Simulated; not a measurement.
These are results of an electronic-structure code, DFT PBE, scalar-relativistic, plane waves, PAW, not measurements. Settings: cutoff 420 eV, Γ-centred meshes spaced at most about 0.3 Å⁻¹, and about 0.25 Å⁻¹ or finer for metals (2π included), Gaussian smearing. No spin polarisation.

Temperature and zero-point effects are left out.

Two relaxed structures of La₄Hf₂O:

A.

Space group P4/mmm (No. 123). a = 3.500 Å, b = 3.500 Å, c = 15.313 Å, α = 90.00°, β = 90.00°, γ = 90.00°
```
atom  site  symmetry       x       y       z
  La    2h       4mm  0.5000  0.5000  0.1908
  La    1a     4/mmm  0.0000  0.0000  0.0000
  La    1d     4/mmm  0.5000  0.5000  0.5000
  Hf    2g       4mm  0.0000  0.0000  0.6540
   O    1c     4/mmm  0.5000  0.5000  0.0000
```

B.

Space group I-42m (No. 121). a = 8.762 Å, b = 8.762 Å, c = 5.634 Å, α = 90.00°, β = 90.00°, γ = 90.00°
| atom | site | symmetry | x | y | z |
| --- | --- | --- | --- | --- | --- |
| La | 8i | ..m | 0.6529 | 0.6529 | 0.7466 |
| Hf | 4c | 222. | 0.0000 | 0.5000 | 0.5000 |
| O | 2a | -42m | 0.0000 | 0.0000 | 0.0000 |

Question: Which would you expect to be lower, and how large is the difference?

Answer: A is lower, by 69 meV/atom. A has space group P4/mmm (No. 123), 26.8 Å³/atom and no gap on its mesh; B has space group I-42m (No. 121), 30.9 Å³/atom and no gap. Counting Hf or La atoms around O (for each partner element, those within 1.25 times its shortest distance or 1.15 times the sum of covalent radii, where it is the nearest in units of that sum or under 1.3; a plus sign parts groups by distance over the sum of covalent radii), A has O 4+2 and B has O 4. The denser one is the lower, and pressure would at first widen the difference. In A, around La on a site of symmetry 4mm lie 1 O at 2.92 Å, 4 Hf at 3.43 Å, 4 La at 3.50 Å and 4 La at 3.83 Å; around Hf lie 8 La at 3.42–3.43 Å and 4 Hf at 3.50 Å; O is surrounded by 4 La at 2.47 Å and 2 La at 2.92 Å; 2 more sites not described. In B, around La lie 1 O at 2.35 Å, 4 Hf at 3.60–3.62 Å and 7 La at 3.70–3.92 Å; Hf has 2 Hf at 2.82 Å and 8 La at 3.60–3.62 Å; O has 4 La at 2.35 Å. Both come from invented guesses.

These runs have no spin–orbit coupling, which can matter for Hf. Cells relaxed within their symmetry can be saddle points.
